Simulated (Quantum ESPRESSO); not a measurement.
The system is TiAs.

```
Ti As
1.0
     0.00000    2.88157    2.88157
     2.88157    0.00000    2.88157
     2.88157    2.88157    0.00000
Ti As
1 1
Direct
  0.00000 0.00000 0.00000
  0.75000 0.75000 0.75000
```

The cell was built by a generator and needn't be a form met in nature.

Program: Quantum ESPRESSO 7.5. Alike in all runs: task single point; level PBE+U; potentials or basis SSSP 1.3 efficiency PBE; no spin polarisation; cell as given; k mesh 8 × 8 × 8; cutoff (eV) 748; smearing fermi-dirac 0.05 eV.

**Question.** Order these runs on this cell by their pressure, lowest first.
A. U Ti d U = 5 eV
B. U Ti d U = 2 eV
C. U Ti d U = 8 eV

**Answer.** B (1.5 GPa), A (3.9 GPa), C (6.2 GPa).

Caveats: U without spin polarisation on a metal has little footing; the U is typed as a test and isn't derived for this compound.

Run times: 3 timed runs behind this (PBE+U single point; inputs of 2 atoms) took 34 to 38 s of wall time each, on one thread of Arm Neoverse V1. Launch command of the longest: `OMP_NUM_THREADS=1 pw.x -in pw.in > pw.out`. The hosts were shared with other jobs.
